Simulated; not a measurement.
Input

```yaml
crystal:
  lattice:
    - [3.975029169, 0.0, 0.0]
    - [-1.9875145845, 3.4424762412, 0.0]
    - [0.0, 0.0, 2.4101978803]
  atoms:
    - { symbol: Ni, position: [0.0, 0.0, 0.0], spin: 0.675 }
    - { symbol: Ni, position: [0.3333333333, 0.6666666667, 0.5], spin: 0.715 }
    - { symbol: Ni, position: [0.6666666667, 0.3333333333, 0.5], spin: 0.715 }
hamiltonian:
  xc: rpbe
  pseudopotentials:
    kind: paw
    paw:
      Ni: "pseudopotentials/Ni.paw"
basis:
  ecutwfc: 420
  fft_grid_basis: typed
kpoints:
  mp_grid: { grid: [10, 10, 14], shift: [0, 0, 0] }
magnetization:
  spin_polarized: true
scf:
  occupations: { method: fermi_dirac, width: 0.05 }
  lower_state_search: "off"
output:
  stress: true
```

Output

```
Engine: dft, x86_64-unknown-linux-gnu
Pseudopotentials: kind: paw
Pseudopotential: Ni, paw, valence charge 18, recommended cutoff 420 eV (normal) 
Functional definition: RPBE
  parameter kappa = 0.804
  parameter beta = 0.06672455060314922
  exchange = rpbe_x(kappa = kappa, mu = beta*pi^2/3)
  correlation = pbe_c(beta = beta)
Crystal: 3 atoms, lattice volume = 32.981 Å³
Basis set: ecut = 420 eV, 645 PW (Γ)
Bands: 34, of which v1, the nominal top of the filled ones, is band 27 counted from 1 (26 counted from 0)
Symmetry: 24 space group operations
Space group: P6/mmm (ITA 191), of the structure as read, at distance tolerance 3.2e-5 Å
Magnetic group: BNS 191.233 (UNI 1463), of the structure as read, at distance tolerance 3.2e-5 Å
k-points: 112 of 1400
Non-local potential: Ni, projectors of the file, l = 0: 3, l = 1: 2, l = 2: 3, l = 3: 1
PAW form: soft (Blöchl's): semilocal exchange-correlation on the pseudo side does not see the compensation charge
PAW frozen core: Ni, regenerated for the run's functional, and the local potential with it (the file was generated under x = pbe(κ = 0.804, μ = 0.2195149727645171), c = pbe(β = 0.06672455060314922))
PAW one-centre angular grid: Ni, 590 points (default); XC on 64 Gauss nodes
Initial density: superposition of atomic densities (chi_scale 0.1, normalization cell)
Starting moments: Σ|m| = 2.105 μB on 3 of 3 sites
Initial wavefunctions: pseudopotential atomic-orbital guess
Functional: x = rpbe, c = pbe(β = 0.06672455060314922)
iter 1 solved again at ethr=1.02e-3 eV; its pass at ethr=3.10e-3 eV (dr2=5.49e-1 eV) is discarded
SCF iter   1: F=—  HF=-17533.832511 eV  |F-HF|=—  |Δ(HF+E_count)|=         —  Δρ=3.09e-2 (↑3.09e-2 ↓3.03e-2)  dr2=5.48e-1  dr2_m=3.15e-2  M=1.798 μB ∫|m|=1.876 μB  β_m=0.30  ethr=1.02e-3  ⟨swp⟩=1.0  Hψ=34468  notcnv=0
SCF iter   2: F=—  HF=-17533.839814 eV  |F-HF|=—  |Δ(HF+E_count)|=   7.30e-3  Δρ=3.97e-2 (↑1.70e-2 ↓3.97e-2)  dr2=6.31e-1  dr2_m=7.79e-2  M=1.806 μB ∫|m|=1.913 μB  β_m=0.30  ethr=1.01e-3  ⟨swp⟩=2.8  Hψ=12001  notcnv=0
SCF iter   3: F=—  HF=-17534.219973 eV  |F-HF|=—  |Δ(HF+E_count)|=   3.80e-1  Δρ=1.59e-1 (↑4.08e-2 ↓1.59e-1)  dr2=1.17e1  dr2_m=1.08e0  M=1.886 μB ∫|m|=2.030 μB  β_m=0.30  ethr=1.01e-3  ⟨swp⟩=2.8  Hψ=11858  notcnv=0  defer=148
SCF iter   4: F=—  HF=-17533.827370 eV  |F-HF|=—  |Δ(HF+E_count)|=   3.93e-1  Δρ=1.51e-2 (↑1.51e-2 ↓7.44e-3)  dr2=8.95e-2  dr2_m=1.71e-2  M=1.828 μB ∫|m|=1.992 μB  β_m=0.30  ethr=1.01e-3  ⟨swp⟩=2.4  Hψ=10784  notcnv=0  defer=258
SCF iter   5: F=—  HF=-17533.830697 eV  |F-HF|=—  |Δ(HF+E_count)|=   3.33e-3  Δρ=3.04e-2 (↑5.63e-3 ↓3.04e-2)  dr2=2.19e-1  dr2_m=8.60e-2  M=1.815 μB ∫|m|=1.995 μB  β_m=0.30  ethr=1.66e-4  ⟨swp⟩=2.0  Hψ=9772  notcnv=0  defer=255
SCF iter   6: F=—  HF=-17533.829921 eV  |F-HF|=—  |Δ(HF+E_count)|=   7.75e-4  Δρ=1.05e-2 (↑6.91e-3 ↓1.05e-2)  dr2=5.36e-3  dr2_m=2.23e-2  M=1.833 μB ∫|m|=2.030 μB  β_m=0.30  ethr=1.66e-4  ⟨swp⟩=2.0  Hψ=8473  notcnv=0  defer=255
SCF iter   7: F=—  HF=-17533.832545 eV  |F-HF|=—  |Δ(HF+E_count)|=   2.62e-3  Δρ=7.53e-3 (↑6.13e-3 ↓7.53e-3)  dr2=6.26e-4  dr2_m=1.40e-2  M=1.840 μB ∫|m|=2.050 μB  β_m=0.30  ethr=9.93e-6  ⟨swp⟩=1.2  Hψ=7542  notcnv=0  defer=255
Mixer restart at iter 7: flushing history
spin-set hold released at iteration 7 (site moments contracting): the magnetisation degrees of freedom join the quasi-Newton model from the next iteration; the mixer history was flushed
SCF iter   8: F=—  HF=-17533.834755 eV  |F-HF|=—  |Δ(HF+E_count)|=   2.21e-3  Δρ=6.42e-3 (↑6.42e-3 ↓4.15e-3)  dr2=1.13e-2  dr2_m=5.83e-3  M=1.845 μB ∫|m|=2.068 μB  β_m=0.44  ethr=1.16e-6  ⟨swp⟩=2.0  Hψ=10843  notcnv=0  defer=255
SCF iter   9: F=—  HF=-17533.885784 eV  |F-HF|=—  |Δ(HF+E_count)|=   5.10e-2  Δρ=5.80e-2 (↑1.13e-2 ↓5.80e-2)  dr2=1.38e0  dr2_m=1.68e-1  M=1.840 μB ∫|m|=2.071 μB  β_m=0.03  ethr=1.16e-6  ⟨swp⟩=3.0  Hψ=16916  notcnv=0  defer=255  recentre
SCF iter  10: F=—  HF=-17533.835256 eV  |F-HF|=—  |Δ(HF+E_count)|=   5.05e-2  Δρ=5.00e-3 (↑5.00e-3 ↓4.63e-3)  dr2=3.34e-4  dr2_m=6.88e-3  M=1.847 μB ∫|m|=2.076 μB  β_m=0.04  ethr=1.16e-6  ⟨swp⟩=2.3  Hψ=16737  notcnv=0  defer=252
SCF iter  11: F=—  HF=-17533.836719 eV  |F-HF|=—  |Δ(HF+E_count)|=   1.46e-3  Δρ=3.71e-3 (↑3.71e-3 ↓3.63e-3)  dr2=1.12e-4  dr2_m=4.03e-3  M=1.852 μB ∫|m|=2.095 μB  β_m=0.16  ethr=6.18e-7  ⟨swp⟩=2.0  Hψ=10782  notcnv=0  defer=251
SCF iter  12: F=—  HF=-17533.837900 eV  |F-HF|=—  |Δ(HF+E_count)|=   1.18e-3  Δρ=2.15e-3 (↑5.82e-4 ↓2.15e-3)  dr2=1.11e-3  dr2_m=4.23e-4  M=1.866 μB ∫|m|=2.152 μB  β_m=0.33  ethr=2.08e-7  ⟨swp⟩=2.8  Hψ=15360  notcnv=0  defer=251
SCF iter  13: F=—  HF=-17533.838103 eV  |F-HF|=—  |Δ(HF+E_count)|=   2.03e-4  Δρ=6.73e-4 (↑4.87e-4 ↓6.73e-4)  dr2=1.71e-4  dr2_m=5.68e-5  M=1.866 μB ∫|m|=2.142 μB  β_m=0.66  ethr=2.08e-7  ⟨swp⟩=2.1  Hψ=11431  notcnv=0  defer=251
SCF iter  14: F=—  HF=-17533.838146 eV  |F-HF|=—  |Δ(HF+E_count)|=   4.32e-5  Δρ=7.24e-4 (↑2.08e-4 ↓7.24e-4)  dr2=2.13e-4  dr2_m=2.52e-5  M=1.868 μB ∫|m|=2.144 μB  β_m=0.68  ethr=2.08e-7  ⟨swp⟩=2.3  Hψ=9938  notcnv=0  defer=251
SCF iter  15: F=—  HF=-17533.838143 eV  |F-HF|=—  |Δ(HF+E_count)|=   3.31e-6  Δρ=2.76e-4 (↑1.66e-4 ↓2.76e-4)  dr2=3.68e-5  dr2_m=1.70e-6  M=1.869 μB ∫|m|=2.144 μB  β_m=0.52  ethr=2.08e-7  ⟨swp⟩=2.0  Hψ=9935  notcnv=0  defer=251
SCF iter  16: F=—  HF=-17533.838137 eV  |F-HF|=—  |Δ(HF+E_count)|=   5.40e-6  Δρ=6.56e-5 (↑2.82e-5 ↓6.56e-5)  dr2=1.44e-6  dr2_m=3.41e-7  M=1.868 μB ∫|m|=2.143 μB  β_m=0.53  ethr=6.82e-8  ⟨swp⟩=2.0  Hψ=10101  notcnv=0  defer=251
SCF iter  17: F=—  HF=-17533.838137 eV  |F-HF|=—  |Δ(HF+E_count)|=   6.15e-8  Δρ=3.27e-5 (↑4.89e-6 ↓3.27e-5)  dr2=3.14e-7  dr2_m=8.46e-8  M=1.868 μB ∫|m|=2.143 μB  β_m=0.76  ethr=2.67e-9  ⟨swp⟩=1.1  Hψ=7525  notcnv=0  defer=251
SCF iter  18: F=—  HF=-17533.838137 eV  |F-HF|=—  |Δ(HF+E_count)|=   2.70e-8  Δρ=3.28e-5 (↑5.49e-6 ↓3.28e-5)  dr2=4.14e-7  dr2_m=6.03e-8  M=1.868 μB ∫|m|=2.143 μB  β_m=0.80  ethr=5.81e-10  ⟨swp⟩=1.1  Hψ=7517  notcnv=0  defer=251
SCF iter  19: F=-17533.838137 eV  HF=-17533.838137 eV  |F-HF|=1.20e-8  |Δ(HF+E_count)|=   1.17e-8  Δρ=6.95e-6 (↑1.82e-6 ↓6.95e-6)  dr2=1.41e-8  dr2_m=2.92e-9  M=1.868 μB ∫|m|=2.143 μB  ethr=1.85e-10  ⟨swp⟩=3.1  Hψ=25015  notcnv=0
SCF 1 converged in 19 iterations: F = -17533.838137 eV  dr2 = 1.41e-8
SCF converged after 19 iterations
Magnetization: 1.8684 μB (27.9342 up, 26.0658 down)
Absolute magnetization: 2.1456 μB (∫|ρ↑−ρ↓|, with the PAW one-centre terms)
Spin contamination: 0.0235 ħ² per cell (⟨S²⟩ above its minimum at these occupations)
Per-site moments (μB) at R_I (Å): [(0.6198332291147173, 0.9942066256237502), (0.688920900929147, 0.9466809663214952), (0.6889209009291475, 0.9466809663214952)]
Free energy (F): -17533.838137 eV
Harris-Foulkes:  -17533.838137 eV  (|F-HF|=1.20e-8)
Internal energy: -17533.787856 eV  (E = F + TS)
E sigma→0 (E₀):  -17533.812997 eV
Entropy (-TS):   -0.050281 eV (-16.760 meV/atom)
Fermi energy:    18.083436 eV
--- Per-component energies (eV) ---
  E_band       = -857.742070
  E_kinetic    = 846.043033
  E_local      = -10396.083947  (includes V_loc(G=0)·N_el)
  E_nonlocal   = 1908.445591
  E_hartree    = 4344.260004
  E_xc         = -254.104961
  E_vxc        = -327.272388  (∫ρ·V_xc dr)
  E_paw        = -4906.418688  (= ΣΔE_a)
  E_vpaw       = -1577.386322  (= ΣTr[D̂ρ^β])
  E_aug_tail   = 0.001368  (compensation charges beyond the density's cutoff)
  E_ewald      = -9075.797220
  E_core_change = -0.133036  (= ΣΔE_core)
  E_smearing   = -0.050281  (= −TS)
  E_closure    = -0.000000  (closes the sum)
  Σ components = -17533.838137   (vs F -17533.838137, Δ=0.00e0)
--- Stress (GPa, compression-positive) ---
        7.729873      -0.000000       0.000000
       -0.000000       7.729873       0.000000
        0.000000       0.000000       7.241978
  P = ⅓ Tr σ = 7.5672 GPa (75.672 kbar)
```

Time and hardware: the RPBE equation of state behind this (3 atoms in its input) took 8.1 s of wall time on 2 threads of Intel Xeon 6975P-C (Granite Rapids). The host was shared, and the program was a development build.
